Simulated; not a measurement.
Method: DFT PBE, scalar-relativistic, plane waves, PAW. All cells share a 420 eV cutoff and Γ-centred k meshes spaced at most about 0.3 Å⁻¹ (about 0.25 or finer for metals, 2π included). No spin polarisation.

Temperature and zero-point effects are left out.

Question: Order these relaxed structures of Nb₂MoS₆ by energy, lowest first, with the energy over the lowest of them.
A.

Space group P-31m (No. 162). a = 5.743 Å, b = 5.743 Å, c = 6.670 Å, α = 90.00°, β = 90.00°, γ = 120.00°
| atom | site | symmetry | x | y | z |
| --- | --- | --- | --- | --- | --- |
| Nb | 2c | 3.2 | 0.6667 | 0.3333 | 0.0000 |
| Mo | 1a | -3.m | 0.0000 | 0.0000 | 0.0000 |
| S | 6k | ..m | 0.6704 | 0.6704 | 0.2331 |

B.

Space group P-3m1 (No. 164). a = 3.330 Å, b = 3.330 Å, c = 19.765 Å, α = 90.00°, β = 90.00°, γ = 120.00°
```tsv
atom	site	symmetry	x	y	z
Nb	2c	3m.	0.0000	0.0000	0.3313
Mo	1a	-3m.	0.0000	0.0000	0.0000
S	2d	3m.	0.3333	0.6667	0.0765
S	2d	3m.	0.3333	0.6667	0.4104
S	2d	3m.	0.3333	0.6667	0.7477
```

Answer: A (0 meV/atom), B (11 meV/atom). Counting S atoms around Mo and Nb (those within 1.25 times the shortest such distance or 1.15 times the sum of covalent radii, 1.27 where that leaves under three): A has Nb 6, Mo 6; B has Nb 6, Mo 6. Both come from invented guesses. Shaken at random and relaxed again, B came back. The lowest form computed isn't among them: it has space group C2 (No. 5), 21.7 Å³/atom and lies 103 meV/atom below the best shown.

The k mesh leaves some 4 meV/atom of noise in the energy of each metallic cell. Weakly bound directions are ill-defined at this level, which has no dispersion term (P-31m, P-3m1), and this can change margins and order among such cells. Cells without such a test can be saddle points. Some types were kept out of the candidates beforehand, so the set may lack a known form.
